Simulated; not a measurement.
Level of theory: DFT PBE, scalar-relativistic, plane waves, PAW. All cells share a 420 eV cutoff and Γ-centred k meshes spaced at most about 0.3 Å⁻¹ (about 0.25 or finer for metals, 2π included). No spin polarisation.

Temperature and zero-point effects are left out.

Question: Which of these relaxed structures of MgBeS3 is the lowest in energy?
A.

Space group P1 (No. 1). a = 3.650 Å, b = 5.212 Å, c = 9.367 Å, α = 88.83°, β = 81.64°, γ = 87.64°
| atom | site | symmetry | x | y | z |
| --- | --- | --- | --- | --- | --- |
| Mg | 1a | 1 | 0.1004 | 0.0777 | 0.9655 |
| Mg | 1a | 1 | 0.2729 | 0.0910 | 0.4554 |
| Be | 1a | 1 | 0.4342 | 0.6068 | 0.2214 |
| Be | 1a | 1 | 0.7184 | 0.5132 | 0.6968 |
| S | 1a | 1 | 0.3757 | 0.9871 | 0.1995 |
| S | 1a | 1 | 0.6495 | 0.7514 | 0.8776 |
| S | 1a | 1 | 0.8789 | 0.4885 | 0.3496 |
| S | 1a | 1 | 0.2276 | 0.2911 | 0.6965 |
| S | 1a | 1 | 0.7727 | 0.7635 | 0.5150 |
| S | 1a | 1 | 0.5696 | 0.4297 | 0.0227 |

B.

Space group Cmmm (No. 65). a = 4.982 Å, b = 10.418 Å, c = 4.555 Å, α = 90.00°, β = 90.00°, γ = 90.00°
```json
{"atom": "Mg", "site": "2b", "symmetry": "mmm", "x": "0.5000", "y": "0.0000", "z": "0.0000"}
{"atom": "Be", "site": "2d", "symmetry": "mmm", "x": "0.0000", "y": "0.0000", "z": "0.5000"}
{"atom": "S", "site": "2c", "symmetry": "mmm", "x": "0.5000", "y": "0.0000", "z": "0.5000"}
{"atom": "S", "site": "4j", "symmetry": "m2m", "x": "0.5000", "y": "0.3111", "z": "0.5000"}
```

Answer: A. The other, B, lies 0.82 eV/atom higher. Counting S atoms around Be and Mg (those within 1.25 times the shortest such distance or 1.15 times the sum of covalent radii, 1.27 where that leaves under three; a plus sign parts nearer from farther groups; a slash parts the counts of unlike sites): A has Mg 5/6, Be 4; B has Mg 2, Be 2+2. A holds S–S pairs (shortest 2.11 Å); in B the shortest S–S distance is 2.80 Å. Origin: A, invented, then shaken at random and relaxed again; B, invented.

No dispersion correction is applied, so the spacing and binding between layers, chains or molecules are poorly described (Cmmm), and this can change margins and order among such cells. Cells relaxed within their symmetry can be saddle points. Some structure types and database cells were kept out of the candidates from the start, so a known form may be missing.
